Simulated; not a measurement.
## TiO2 monolayer (2H): modes against uniaxial strain along a, the zigzag direction, with the width clamped

Aim: how do the optical modes of TiO2 monolayer (2H) shift and split under this strain?

Main program and level: unnamed code; DFT PBE, scalar-relativistic, plane waves, PAW; PAW set soft_1.

## 1. The structure

The cell holds 3 atoms: 1 Ti and 2 O. Cell: a = 3.020 Å, b = 3.020 Å, c = 28.700 Å, α = 90.0°, β = 90.0°, γ = 120.0°. Vacuum lies along c. The height across the vacuum is the one that the program set for its solve, not the one typed.

## 2. A rough relaxation first

A rough relaxation comes first, because large forces or stress need no tight tolerances yet. The program lengthens the typed cell of 20.0 Å along the normal to 28.7 Å, as its cut-off of the electrostatics needs, and moves no atom.

The input, input.yaml:

```yaml
crystal:
  lattice:
    - [3.02, 0.0, 0.0]
    - [-1.51, 2.6154, 0.0]
    - [0.0, 0.0, 20.0]
  atoms:
    - { symbol: Ti, position: [0.333333, 0.666667, 0.5] }
    - { symbol: O, position: [0.666667, 0.333333, 0.56125] }
    - { symbol: O, position: [0.666667, 0.333333, 0.43875] }
  periodic: [true, true, false]
kpoints:
  mp_grid: { grid: [9, 9, 1] }
hamiltonian:
  xc: pbe
  pseudopotentials: { kind: paw, paw: { folder: soft_1 } }
scf:
  occupations: { method: gaussian, width: 0.1 }
output:
  forces: true
  stress: true
  eigenvalues: true
relax:
  adjacent_minimum: "off"
  f_tol: 0.05
  max_steps: 80
  cell: { stress_2d_tol: 0.02 }
```

The run is started by

```sh
$ dft run input.yaml --threads 4 --pin off --max-ram 16384MiB --backend cpu --events-out ev --progress --plain --runs-dir out
```

Numbers of over 12 decimals in the logs are rounded to 6 here.

The log of the run:

```text
[...]
F+E_penalty+E_count = -3636.96809687 eV   max|allowed force component| = 3.515e-4 eV/Å   (the final SCF, on the basis selected at the relaxed cell)
  cell:  # Å, volume = 206.3988 Å³
    - [2.881690, 0, 0]
    - [-1.440845, 2.495617, 0]
    - [0, 0, 28.700000]
  atoms:
    - { symbol: Ti, position: [0.333333, 0.666667, 0.348432] }
    - { symbol: O, position: [0.666667, 0.333333, 0.387680] }
    - { symbol: O, position: [0.666667, 0.333333, 0.309184] }
[key lines of the parts left out:]
SCF converged after 7 iterations
Free energy (F): -3636.968097 eV
Fermi energy:    -7.921564 eV
P = ½ c Tr σ = -0.0049 N/m
```

Run time: 22 s. Hardware: 4 threads of Arm Neoverse N1, shared host; peak memory 0.48 GiB.

The steps of the relaxation:

```csv
step,energy less that of the first step (eV),largest force component (eV/Å),volume (Å³)
1,0.0000,2.6530,226.69
2,-0.4079,0.9233,220.64
3,-0.5533,0.0511,204.01
4,-0.5565,0.0432,206.96
5,-0.5567,0.0093,206.65
6*,-0.5520,0.0078,206.65
7,-0.5521,0.0003,206.40
8*,-0.5520,0.0004,206.40
```

Relaxation steps marked * repeat the geometry before them on a plane-wave basis chosen anew for their cell, so energy and pressure can jump there.

The run keeps the 12 symmetry operations that it works with, so distortions that break them were not tested.

| cell as run | before | after | change |
| --- | --- | --- | --- |
| a (Å) | 3.020 | 2.882 | -4.6 % |
| b (Å) | 3.020 | 2.882 | -4.6 % |

The atoms that moved most (Å, along periodic axes as changes of fractional coordinates times the final cell, across vacuum about the mean position):

| atom | dx | dy | dz | length |
| --- | --- | --- | --- | --- |
| O2 | 0.000 | 0.000 | -0.099 | 0.099 |
| O3 | 0.000 | 0.000 | 0.099 | 0.099 |

Final coordinates:

```xyz
3
Lattice="2.8817 0.0000 0.0000 -1.4408 2.4956 0.0000 0.0000 0.0000 28.7000" Properties=species:S:1:pos:R:3
Ti    0.0000    1.6637   10.0000
O     1.4408    0.8319   11.1264
O     1.4408    0.8319    8.8736
```

This step gave:

```yaml
gap_on_the_k_mesh: 1.240 eV
area_per_atom: 2.397 Å²
```

The relaxation ends with a largest force component of 3.5e-4 eV/Å.

## 3. Relaxation

Harmonic phonons are second derivatives at a point where the forces vanish, and they are wanted at zero stress, so atoms and cell are relaxed first.

The input, input.yaml:

```yaml
crystal:
  lattice:
    - [2.8816904279, 0.0, 0.0]
    - [-1.4408452139, 2.4956171164, 0.0]
    - [0.0, 0.0, 28.7]
  atoms:
    - { symbol: Ti, position: [0.3333333333, 0.6666666667, 0.3484320557] }
    - { symbol: O, position: [0.6666666667, 0.3333333333, 0.3876803542] }
    - { symbol: O, position: [0.6666666667, 0.3333333333, 0.3091837573] }
  periodic: [true, true, false]
kpoints:
  mp_grid: { grid: [12, 12, 1] }
hamiltonian:
  xc: pbe
  pseudopotentials: { kind: paw, paw: { folder: soft_1 } }
scf:
  occupations: { method: gaussian, width: 0.02 }
output:
  forces: true
  stress: true
  eigenvalues: true
  write_density: true
  write_potential: true
  elf: true
  volumetric_format: npy
relax:
  adjacent_minimum: "off"
  f_tol: 0.005
  max_steps: 80
  cell: { stress_2d_tol: 0.02 }
```

The log of the run:

```text
[...]
Crystal: 3 atoms, lattice volume = 206.399 Å³
Basis set: ecut = 420 eV, 4055 PW (Γ), exchange–correlation on 40×40×384 points (8 copies of the dense FFT grid, shifted against one another)
Bands: 16, of which v1, the nominal top of the filled ones, is band 12 counted from 1 (11 counted from 0)
Symmetry: 12 space group operations
[...]
k-points: 19 of 144 (time reversal used)
[...]
SCF iter   1: F=—  HF=-3641.120724 eV  |F-HF|=—  |Δ(HF+E_count)|=         —  Δρ=9.14e-2  dr2=1.94e1  ethr=3.10e-3  ⟨swp⟩=12.8  Hψ=2593  notcnv=0
[...]
SCF iter  12: F=-3636.968064 eV  HF=-3636.968064 eV  |F-HF|=4.55e-13  |Δ(HF+E_count)|=  2.46e-11  Δρ=7.01e-8  dr2=7.08e-12  ethr=1.81e-12  ⟨swp⟩=8.1  Hψ=1906  notcnv=0
SCF 1 converged in 12 iterations: F = -3636.968064 eV  dr2 = 7.08e-12
[...]
relax step   1: F+E_penalty+E_count = -3636.96806423 eV  Δ(F+E_penalty+E_count) = +0.000e0 eV  max|allowed force component| = 3.216e-4 eV/Å  Δτ_max = 0.0000 Å  P = -0.004 N/m  Ω = 206.399 Å³  fix = [c, alpha, beta]  reactions: c -0.000 N/m  (12 SCF iters, dr2 threshold 1.00e-7 eV, accepted)
[...]
SCF iter   1: F=—  HF=-3636.967972 eV  |F-HF|=—  |Δ(HF+E_count)|=         —  Δρ=1.09e-6  dr2=1.21e-9  ethr=1.06e-7  ⟨swp⟩=6.4  Hψ=4214  notcnv=0
eigensolver tolerance schedule: the retry pair's looser diagonalisation over-reported the residual by 21070.64 of it (diagonalisation noise at 2.59 of the residual, at the tolerance the schedule requests for it); recorded, not acted on — ethr = c·dr2/N_el stays at c = 1.0e-1
[...]
SCF iter   2: F=—  HF=-3636.968064 eV  |F-HF|=—  |Δ(HF+E_count)|=   9.23e-5  Δρ=8.35e-7  dr2=1.16e-9  ethr=5.04e-12  ⟨swp⟩=6.1  Hψ=1165  notcnv=0
[...]
SCF iter   9: F=-3636.968064 eV  HF=-3636.968064 eV  |F-HF|=5.55e-11  |Δ(HF+E_count)|=  4.55e-12  Δρ=2.19e-8  dr2=2.16e-13  ethr=1.00e-12  ⟨swp⟩=9.5  Hψ=1834  notcnv=0
SCF 2 converged in 9 iterations: F = -3636.968064 eV  dr2 = 2.16e-13
relax step   2: F+E_penalty+E_count = -3636.96806423 eV  Δ(F+E_penalty+E_count) = -6.366e-11 eV  max|allowed force component| = 3.220e-4 eV/Å  Δτ_max = 0.0000 Å  P = -0.004 N/m  Ω = 206.399 Å³  fix = [c, alpha, beta]  reactions: c -0.000 N/m  stress off target by 4.38e-3 N/m on what of the cell is left free  SCF on the basis re-selected at this cell (its energy is not comparable with the rows above)  (9 SCF iters)
basis re-selected at this cell: Δ(F+E_penalty+E_count) = -6.366e-11 eV, ΔP = +0.000 N/m vs the last step (what re-selecting the basis moved, of the pressure what is left beyond the Pulay correction that the steps carried, after the strain that the cell walked since its last selection, with what the two solves' SCF thresholds leave and, on support functions, any second-order correction that the steps lacked; it is no  [...]
WARN: The output density's exchange-correlation potential varies sharply where the density is thin. Do not read a vacuum level from v_tot or v_xc, or from such a field of the output density. On a cell that repeats whose density bears no net charge and no dipole along the vacuum's axis use v_es (v_loc + v_h of the components); under efield.dipole_correction with no amplitude use v_es + v_field, which holds any externa [...]
SCF converged after 9 iterations
Free energy (F): -3636.968064 eV
[...]
Internal energy: -3636.968064 eV  (E = F + TS)
E sigma→0 (E₀):  -3636.968064 eV
Fermi energy:    -7.932372 eV
[...]
--- Forces (eV/Å), atoms counted from 1 ---
  atom   1  Ti     0.00000000    -0.00000000     0.00000000
  atom   2  O     -0.00000000    -0.00000000    -0.00032205
  atom   3  O      0.00000000    -0.00000000     0.00032205
  max |Σ_I F_I| component: 4.30e-16 eV/Å
--- 2D stress c σ (N/m, compression-positive) ---
       -0.004383       0.000000       0.000000
        0.000000      -0.004383       0.000000
        0.000000       0.000000       0.000000
  P = ½ c Tr σ = -0.0044 N/m
--- Band table (eV; the first three rows and the last of 19) ---
  k-point 0: bands = [... 8 lower, -11.4381, -10.1025, -10.1025, -8.7726, -5.3920, -4.3234, -4.3234, -4.2871]
  k-point 1: bands = [... 8 lower, -11.3526, -10.2748, -10.2079, -8.6847, -5.6199, -4.3815, -4.3196, -4.2058]
  k-point 2: bands = [... 8 lower, -11.1164, -10.6544, -10.4747, -8.5786, -6.1449, -4.4141, -4.4022, -4.0768]
  k-point 18: bands = [... 8 lower, -11.6516, -11.5367, -10.2508, -8.9475, -7.1753, -5.5685, -3.6402, -3.5666]
--- Relaxed structure (1 steps of the walk, 1 accepted, 1 SCFs on fresh bases) ---
[...]
cell:  # Å, volume = 206.3988 Å³
    - [2.881690, -2.886755808588879e-11, 0.0]
    - [-1.440845, 2.495617, 0.0]
    - [0.0, 0.0, 28.7]
  atoms:
    - { symbol: Ti, position: [0.333333, 0.666667, 0.348432] }
    - { symbol: O, position: [0.666667, 0.333333, 0.387680] }
    - { symbol: O, position: [0.666667, 0.333333, 0.309184] }
```

Wall time 10 s (4 threads); peak memory 0.46 GiB; 38 s of CPU time.

Little changed from the start: no atom moved by 0.005 Å and no cell edge by 0.1 %.

This step gave:

```
gap on the k-mesh : 1.218 eV
```

Valence density in the ac plane at fractional y = 0.333, with atoms of O within 0.2 Å of it. It is the smooth field of the valence electrons, not physical close to the nuclei.

Ten steps, logarithmic in the rise over the least value, from '0' (0.0 e/Å³) to '9' (5.8 e/Å³), each cell a mean:
```
000000000000000
000000000000000
000000000000000
000000000000000
000000000000000
000000000000000
000000000000000
000000000000000
000000000000000
000000000000000
000000000000000
000000000000000
000000000000000
000000112222211
322223568999865
445544445666544
432234578999875
100001123333321
000000000000000
000000000000000
000000000000000
000000000000000
000000000000000
000000000000000
```
Columns run along a (2.9 Å), rows up along c (28.7 Å). Atoms in or near the plane, at fractional coordinates: O at (0.67, 0.39), O at (0.67, 0.31).

ELF in the ac plane at fractional y = 0.333, with atoms of O within 0.2 Å of it. It is the smooth field of the valence electrons, not physical close to the nuclei.

Ten even steps from '_' (0.00) to '@' (0.81), each cell a mean:
```
______________________________
______________________________
______________________________
______________________________
______________________________
______________________________
______________________________
______________________________
______________________________
______________________________
______________________________
______________________________
______________________________
..________..::==++******++==::
++::____::++@@@@@@%%##%%@@@@%%
....::::....::==++++++++++==::
++::____::++%%@@@@%%##%%@@@@%%
..________..--++**######**++--
______________________________
______________________________
______________________________
______________________________
______________________________
______________________________
```
Columns run along a (2.9 Å), rows up along c (28.7 Å). Atoms in or near the plane, at fractional coordinates: O at (0.67, 0.39), O at (0.67, 0.31).

Electrostatic potential energy in the ac plane at fractional y = 0.333, with atoms of O within 0.2 Å of it. With pseudopotentials it is smooth inside the atoms' cores, unlike the true potential.

Values in eV, 24 rows by 15 columns, each cell a mean:
```
  0   0   0   0   0   0   0   0   0   0   0   0   0   0   0
  0   0   0   0   0   0   0   0   0   0   0   0   0   0   0
  0   0   0   0   0   0   0   0   0   0   0   0   0   0   0
  0   0   0   0   0   0   0   0   0   0   0   0   0   0   0
  0   0   0   0   0   0   0   0   0   0   0   0   0   0   0
  0   0   0   0   0   0   0   0   0   0   0   0   0   0   0
  0   0   0   0   0   0   0   0   0   0   0   0   0   0   0
  0   0   0   0   0   0   0   0   0   0   0   0   0   0   0
  0   0   0   0   0   0   0   0   0   0   0   0   0   0   0
  0   0   0   0   0   0   0   0   0   0   0   0   0   0   0
  0   0   0   0   0   0   0   0   0   0   0   0   0   0   0
  0   0   0   0   0   0   0   0   0   0   0   0   0   0   0
  0   0   0   0   0   0   0   0   0   0   0   0   0   0   0
  0   0   0   0   0   0   0   0   0  -1  -1  -1   0   0   0
 -5  -5  -6  -6  -5  -5  -7 -21 -27 -29 -29 -29 -27 -21  -7
-18 -23 -26 -26 -23 -18 -13 -11 -12 -14 -15 -14 -12 -11 -13
 -7  -7  -7  -7  -7  -7  -8 -22 -30 -31 -31 -31 -30 -22  -8
 -1  -1  -1  -1  -1  -1  -1  -1  -1  -2  -3  -2  -1  -1  -1
  0   0   0   0   0   0   0   0   0   0   0   0   0   0   0
  0   0   0   0   0   0   0   0   0   0   0   0   0   0   0
  0   0   0   0   0   0   0   0   0   0   0   0   0   0   0
  0   0   0   0   0   0   0   0   0   0   0   0   0   0   0
  0   0   0   0   0   0   0   0   0   0   0   0   0   0   0
  0   0   0   0   0   0   0   0   0   0   0   0   0   0   0
```
Columns run along a (2.9 Å; values clipped at the 3rd and 97th percentile), rows up along c (28.7 Å). Atoms in or near the plane, at fractional coordinates: O at (0.67, 0.39), O at (0.67, 0.31).

## 4. Tight relaxation

Phonons need small forces and stress, so the relaxation is finished with tight tolerances on 12×12×1 k points.

input.yaml, the sections that differ from step 3:

```yaml
scf:
  occupations: { method: fixed }
output:
  forces: true
  stress: true
  eigenvalues: true
relax:
  adjacent_minimum: "off"
  f_tol: 0.001
  max_steps: 60
  cell: { stress_2d_tol: 0.002 }
# crystal, kpoints, hamiltonian: as in step 3
```

The log of the run:

```text
[...]
Crystal: 3 atoms, lattice volume = 206.399 Å³
Basis set: ecut = 420 eV, 4055 PW (Γ), exchange–correlation on 40×40×384 points (8 copies of the dense FFT grid, shifted against one another)
Bands: 16, of which v1, the nominal top of the filled ones, is band 12 counted from 1 (11 counted from 0)
Symmetry: 12 space group operations
[...]
--- Relaxed structure (2 steps of the walk, 2 accepted, 1 SCFs on fresh bases) ---
[...]
cell:  # Å, volume = 206.3931 Å³
    - [2.881650, -2.886715672180789e-11, 0]
    - [-1.440825, 2.495582, 0]
    - [0, 0, 28.7]
  atoms:
    - { symbol: Ti, position: [0.333333, 0.666667, 0.348432] }
    - { symbol: O, position: [0.666667, 0.333333, 0.387681] }
    - { symbol: O, position: [0.666667, 0.333333, 0.309183] }
[key lines of the parts left out:]
SCF converged after 10 iterations
Free energy (F): -3636.968067 eV
Fermi energy:    -8.541760 eV
P = ½ c Tr σ = -0.0010 N/m
```

It took 13 s on 4 threads; peak memory 0.46 GiB; 49 s of CPU time.

Little changed from the start: no atom moved by 0.005 Å and no cell edge by 0.1 %.

The largest force component left is 0.40 meV/Å, within the tolerances set.

## 5. Zone-centre response at rest

Phonons follow from the second derivative of the energy, found here by linear response.

The modes at rest are the reference of the series.

input.yaml, the sections that differ from step 4:

```yaml
crystal:
  lattice:
    - [2.8816503617, 0.0, 0.0]
    - [-1.4408251808, 2.495582418, 0.0]
    - [0.0, 0.0, 28.7]
  atoms:
    - { symbol: Ti, position: [0.3333333333, 0.6666666667, 0.3484320557] }
    - { symbol: O, position: [0.6666666667, 0.3333333333, 0.3876806237] }
    - { symbol: O, position: [0.6666666667, 0.3333333333, 0.3091834878] }
  periodic: [true, true, false]
output:
  eigenvalues: true
phonons:
  method: dfpt
# kpoints, hamiltonian, scf: as in step 4
# relax: removed
```

The log of the run:

```text
Warning: crystal.symmetry: narrowed to the stabiliser of the run's FFT grids — unitary ops 12 → 6. A phonons.method: dfpt run fills in the rows of the dynamical matrix that it does not solve by its symmetry operations, which is exact only for operations that map its FFT grids onto themselves: filled in by any other, the frequencies could depend on the order in which like atoms are typed, or, by more than the grids' own error, on where the crystal sits among the grids' points. Excluded: 6 operations. The run can therefore solve more perturbations, solve them on more k-points, or both, and cost more. [rest of the remark cut]
[...]
Crystal: 3 atoms, lattice volume = 206.393 Å³
Basis set: ecut = 420 eV, 4055 PW (Γ), exchange–correlation on 40×40×384 points (8 copies of the dense FFT grid, shifted against one another)
Bands: 16, of which v1, the nominal top of the filled ones, is band 12 counted from 1 (11 counted from 0)
Symmetry: 12 space group operations
k-points: 43 of 144 (irreducible under 2 space group operations, time reversal used)
[...]
SCF iter   1: F=—  HF=-3641.119511 eV  |F-HF|=—  |Δ(HF+E_count)|=         —  Δρ=9.16e-2  dr2=1.94e1  ethr=3.10e-3  ⟨swp⟩=7.3  Hψ=4300  notcnv=0  defer=42
[...]
SCF iter  16: F=-3636.968067 eV  HF=-3636.968067 eV  |F-HF|=1.96e-11  |Δ(HF+E_count)|=   1.11e-9  Δρ=2.22e-7  dr2=9.78e-11  ethr=1.00e-12  ⟨swp⟩=16.7  Hψ=7860  notcnv=0
SCF 1 converged in 16 iterations: F = -3636.968067 eV  dr2 = 9.78e-11
[...]
DFPT response loops at Γ: preconditioner auto → none (the input reference at scf.mixing.eps_inf says where Resta's filter doesn't serve); β = 0.50; Broyden in place of MSR1
SCF converged after 16 iterations
Free energy (F): -3636.968067 eV
[...]
Internal energy: -3636.968067 eV  (E = F + TS)
E sigma→0 (E₀):  -3636.968067 eV
Fermi energy:    -8.541761 eV
[...]
--- Band table (eV; the first three rows and the last of 43) ---
  k-point 0: bands = [... 8 lower, -11.4381, -10.1025, -10.1025, -8.7727, -5.3921, -4.3233, -4.3233, -4.2871]
  k-point 1: bands = [... 8 lower, -11.3526, -10.2748, -10.2079, -8.6849, -5.6199, -4.3814, -4.3196, -4.2058]
  k-point 2: bands = [... 8 lower, -11.1164, -10.6545, -10.4747, -8.5787, -6.1449, -4.4140, -4.4021, -4.0768]
  k-point 42: bands = [... 8 lower, -11.5367, -10.7653, -10.5266, -8.7513, -7.3234, -5.0004, -3.9156, -3.8435]
--- Phonons (Γ-DFPT): 6 representative perturbations + reference, on 43 of 144 k-points (Σ response iterations 32) ---
  ASR residual: 3.220e-4 → 0.000e0 eV/Å²; symmetrization residual: 7.842e-6 eV/Å²
  The last average, over the group as it would stand without the narrowing to the FFT grids, took up to 2.151e-6 eV/Å² of the zone centre's force constants
  ASR residual per site (eV/Å²): 1.27e-4 3.22e-4 2.35e-4
  Γ frequencies (cm⁻¹): -300.62 -300.62 0.00 0.00 0.00 405.10 405.10 603.30 717.84
  non-analytic LO–TO correction: not included (Born effective charges unavailable; polar crystals: no LO–TO splitting at Γ)
```

Wall time 49 s (4 threads); peak memory 0.84 GiB; 3.2 min of CPU time.

This step gave:

| Item | Value |
| --- | --- |
| sum-rule residual before enforcement | 3.22e-4 eV/Å² |
| point group | -6m2 |
| highest optical mode at the zone centre (no LO-TO term) | 717.8 cm⁻¹ |
| lowest optical zone-centre mode | -300.6 cm⁻¹ |

Without the LO-TO term. Patterns of degenerate modes are one choice out of their space. The modes at Γ (shares of kinetic energy by element, %) (negative means imaginary):

```
mode  frequency (cm⁻¹)  symmetry  Ti %  O %
   1            -300.6       E''     0  100
   2            -300.6       E''     0  100
   3               0.0  acoustic    60   40
   4               0.0  acoustic    60   40
   5               0.0  acoustic    60   40
   6             405.1        E'    40   60
   7             405.1        E'    40   60
   8             603.3      A2''    40   60
   9             717.8       A1'     0  100
```

Displacements in mode 2 (-300.6 cm⁻¹), the largest set to 1:
```
Ti1  0.00  0.00  0.00
O2   0.18  1.00  0.00
O3  -0.18 -1.00  0.00
```

Displacements in mode 7 (405.1 cm⁻¹), the largest set to 1:
```
Ti1  0.00  0.67  0.00
O2   0.00 -1.00  0.00
O3   0.00 -1.00  0.00
```

Before it was imposed, the acoustic sum rule was missed by 3.2e-4 eV/Å². Small misses are needed for a sound result but don't prove that mesh and cutoff are converged. The lowest optical mode is imaginary, 300.6i cm⁻¹, so the energy falls along it.

(Part 1 of 2 ends here.)

[Logs are printed without paths, hosts, clocks, repeated set-up lines and the standing remarks that a program may print on its own settings, such as how far it seeks lower states.]

[Hosts, paths, dates, database ids (printed as entryN), source tags and the programs' standing remarks are cut or masked in the printed files.]
